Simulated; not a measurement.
An input:

```yaml
crystal:
  lattice:
    - [2.838192612, 0.0, 0.0]
    - [-1.419096306, 2.4579469029, 0.0]
    - [0.0, 0.0, 4.4690051826]
  atoms:
    - { symbol: Ru, position: [0.3333333333, 0.6666666667, 0.25] }
    - { symbol: Ru, position: [0.6666666667, 0.3333333333, 0.75] }
hamiltonian:
  xc: revpbe
  pseudopotentials:
    kind: paw
    paw:
      Ru: "pseudopotentials/Ru.paw"
basis:
  ecutwfc: 420
  fft_grid_basis: typed
kpoints:
  mp_grid: { grid: [22, 22, 12], shift: [0, 0, 0] }
magnetization:
  spin_polarized: false
scf:
  occupations: { method: fermi_dirac, width: 0.1 }
output:
  stress: true
```

Output

```
Engine: dft, x86_64-unknown-linux-gnu
Pseudopotentials: kind: paw
Pseudopotential: Ru, paw, valence charge 16, recommended cutoff 420 eV (normal) 
Functional definition: revPBE
  parameter kappa = 1.245
  parameter beta = 0.06672455060314922
  exchange = pbe_x(kappa = kappa, mu = beta*pi^2/3)
  correlation = pbe_c(beta = beta)
Crystal: 2 atoms, lattice volume = 31.176 Å³
Basis set: ecut = 420 eV, 615 PW (Γ)
Bands: 20, of which v1, the nominal top of the filled ones, is band 16 counted from 1 (15 counted from 0)
Symmetry: 24 space group operations
Space group: P63/mmc (ITA 194), of the structure as read, at distance tolerance 3.1e-5 Å
k-points: 364 of 5808
Non-local potential: Ru, projectors of the file, l = 0: 3, l = 1: 2, l = 2: 2, l = 3: 1
PAW form: soft (Blöchl's): semilocal exchange-correlation on the pseudo side does not see the compensation charge
PAW frozen core: Ru, regenerated for the run's functional, and the local potential with it (the file was generated under x = pbe(κ = 0.804, μ = 0.2195149727645171), c = pbe(β = 0.06672455060314922))
PAW one-centre angular grid: Ru, 590 points (default); XC on 64 Gauss nodes
Initial density: superposition of atomic densities (neutral atoms: chi_scale 0, normalization atom), corrected by the library's trained network
Initial wavefunctions: pseudopotential atomic-orbital guess
Functional: x = revpbe(κ = 1.245, μ = 0.2195149727645171), c = pbe(β = 0.06672455060314922)
SCF iter   1: F=—  HF=-11767.479893 eV  |F-HF|=—  |Δ(HF+E_count)|=         —  Δρ=5.53e-3  dr2=2.22e-3  ethr=1.77e-3  ⟨swp⟩=5.0  Hψ=65959  notcnv=0  defer=83
automatic band count: the SCF goes on with 24 bands, as 20 were too few: the levels above may hold too much charge
SCF iter   2: F=—  HF=-11767.481974 eV  |F-HF|=—  |Δ(HF+E_count)|=   2.08e-3  Δρ=3.33e-3  dr2=8.40e-4  ethr=6.93e-6  ⟨swp⟩=2.0  Hψ=14905  notcnv=0  defer=113
SCF iter   3: F=—  HF=-11767.483266 eV  |F-HF|=—  |Δ(HF+E_count)|=   1.29e-3  Δρ=2.51e-4  dr2=3.11e-6  ethr=2.62e-6  ⟨swp⟩=2.0  Hψ=14254  notcnv=0  defer=113
SCF iter   4: F=—  HF=-11767.483271 eV  |F-HF|=—  |Δ(HF+E_count)|=   5.35e-6  Δρ=8.25e-5  dr2=6.18e-7  ethr=9.72e-9  ⟨swp⟩=2.0  Hψ=14306  notcnv=0  defer=113
SCF iter   5: F=—  HF=-11767.483272 eV  |F-HF|=—  |Δ(HF+E_count)|=   5.44e-7  Δρ=3.27e-5  dr2=1.32e-7  ethr=1.93e-9  ⟨swp⟩=2.0  Hψ=14273  notcnv=0  defer=113
SCF iter   6: F=-11767.483272 eV  HF=-11767.483272 eV  |F-HF|=9.60e-10  |Δ(HF+E_count)|=   2.15e-8  Δρ=3.89e-6  dr2=5.70e-10  ethr=3.13e-10  ⟨swp⟩=4.0  Hψ=27261  notcnv=0
SCF 1 converged in 6 iterations: F = -11767.483272 eV  dr2 = 5.70e-10
SCF converged after 6 iterations
Free energy (F): -11767.483272 eV
Harris-Foulkes:  -11767.483272 eV  (|F-HF|=9.60e-10)
Internal energy: -11767.416657 eV  (E = F + TS)
E sigma→0 (E₀):  -11767.449964 eV
Entropy (-TS):   -0.066615 eV (-33.307 meV/atom)
Fermi energy:    19.858720 eV
--- Per-component energies (eV) ---
  E_band       = -211.543653
  E_kinetic    = 1018.997113
  E_local      = -2801.434875  (includes V_loc(G=0)·N_el)
  E_nonlocal   = 684.523078
  E_hartree    = 900.734606
  E_xc         = -377.722457
  E_vxc        = -473.400833  (∫ρ·V_xc dr)
  E_paw        = -6931.176413  (= ΣΔE_a)
  E_vpaw       = -441.696641  (= ΣTr[D̂ρ^β])
  E_aug_tail   = -0.000281  (compensation charges beyond the density's cutoff)
  E_ewald      = -4261.193252
  E_core_change = -0.144175  (= ΣΔE_core)
  E_smearing   = -0.066615  (= −TS)
  E_closure    = 0.000000  (closes the sum)
  Σ components = -11767.483272   (vs F -11767.483272, Δ=0.00e0)
--- Stress (GPa, compression-positive) ---
      -25.186859       0.000000       0.000000
        0.000000     -25.186859       0.000000
        0.000000       0.000000     -26.404457
  P = ⅓ Tr σ = -25.5927 GPa (-255.927 kbar)
```

Timing: the revPBE equation of state behind this (2 atoms in its input) took 29 s of wall time on one thread (processor not recorded). The program was a development build.
